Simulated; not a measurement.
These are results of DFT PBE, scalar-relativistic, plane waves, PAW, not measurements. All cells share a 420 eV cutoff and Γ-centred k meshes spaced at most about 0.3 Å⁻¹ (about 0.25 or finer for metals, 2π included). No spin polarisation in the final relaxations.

All energies are static (0 K, no zero-point motion).

Compare these two cells of Ta₃Al₂N₅, each relaxed at this level.

A.

```yaml
crystal:
  lattice:
    - [2.92052, 0.00000, 0.00000]
    - [-1.46026, 2.52924, 0.00000]
    - [0.00000, 0.00000, 13.86910]
  atoms:
    - { symbol: Ta, position: [0.33333, 0.66667, 0.79048] }
    - { symbol: Ta, position: [0.33333, 0.66667, 0.00000] }
    - { symbol: Ta, position: [0.33333, 0.66667, 0.20952] }
    - { symbol: Al, position: [0.33333, 0.66667, 0.40658] }
    - { symbol: Al, position: [0.33333, 0.66667, 0.59342] }
    - { symbol: N, position: [0.00000, 0.00000, 0.68621] }
    - { symbol: N, position: [0.00000, 0.00000, 0.89540] }
    - { symbol: N, position: [0.00000, 0.00000, 0.10460] }
    - { symbol: N, position: [0.00000, 0.00000, 0.31379] }
    - { symbol: N, position: [0.00000, 0.00000, 0.50000] }
```

B.

```yaml
crystal:
  lattice:
    - [2.92237, 0.00000, 0.00000]
    - [-1.46118, 2.53084, 0.00000]
    - [0.00000, 0.00000, 13.83664]
  atoms:
    - { symbol: Ta, position: [0.33333, 0.66667, 0.89521] }
    - { symbol: Ta, position: [0.33333, 0.66667, 0.10479] }
    - { symbol: Ta, position: [0.33333, 0.66667, 0.50000] }
    - { symbol: Al, position: [0.33333, 0.66667, 0.69742] }
    - { symbol: Al, position: [0.33333, 0.66667, 0.30258] }
    - { symbol: N, position: [0.00000, 0.00000, 0.60497] }
    - { symbol: N, position: [0.00000, 0.00000, 0.79025] }
    - { symbol: N, position: [0.00000, 0.00000, 0.00000] }
    - { symbol: N, position: [0.00000, 0.00000, 0.20975] }
    - { symbol: N, position: [0.00000, 0.00000, 0.39503] }
```

Question: Which placement of the atoms is lower in energy, and by how much?

Answer: A is lower, by 16 meV/atom. The two share one framework of sites and differ in which element sits where. A has Ta and Al ordered on tungsten carbide sites, space group P-6m2 (No. 187), 10.2 Å³/atom and no gap on its mesh; B has Ta and Al ordered on tungsten carbide sites, space group P-6m2 (No. 187), 10.2 Å³/atom and no gap. Counting N atoms around Al and Ta (those within 1.25 times the shortest such distance or 1.15 times the sum of covalent radii), A and B both have Ta 6, Al 6. In A, around Ta on a site of symmetry 3m lie 6 N at 2.22–2.23 Å, 1 Al at 2.73 Å and 7 Ta at 2.91–2.92 Å; around Al lie 6 N at 2.12–2.13 Å, 1 Al at 2.59 Å and 1 Ta at 2.73 Å; around N on a site of symmetry 3m lie 3 Al at 2.12 Å and 3 Ta at 2.22 Å; 3 more sites not described. In B, around Ta on a site of symmetry 3m lie 6 N at 2.22–2.23 Å, 1 Al at 2.74 Å and 7 Ta at 2.90–2.92 Å; around Al lie 6 N at 2.12 Å and 2 Ta at 2.73–2.74 Å; N on a site of symmetry 3m is surrounded by 3 Al at 2.12 Å and 3 Ta at 2.23 Å; 3 more sites not described. Both come from invented guesses.

Spin–orbit coupling, which can matter for Ta, is left out. The zero gap of P-6m2 at 10.2 Å³/atom may come from the functional, which often closes small gaps, or the cell may be a true semimetal. Cells relaxed within their symmetry can be saddle points.

Cost: of two of the runs behind this (PBE cell relaxation; inputs of 10 atoms), the shorter needed 3.2 min of wall time and the longer 3.9 min, on one thread of Arm Neoverse N1. Launch command: `dft run input.yaml --threads 1 --pin off --max-ram 2560MiB --backend cpu --events-out ev --progress --plain --runs-dir out`. The hosts were shared, and the program was a development build.
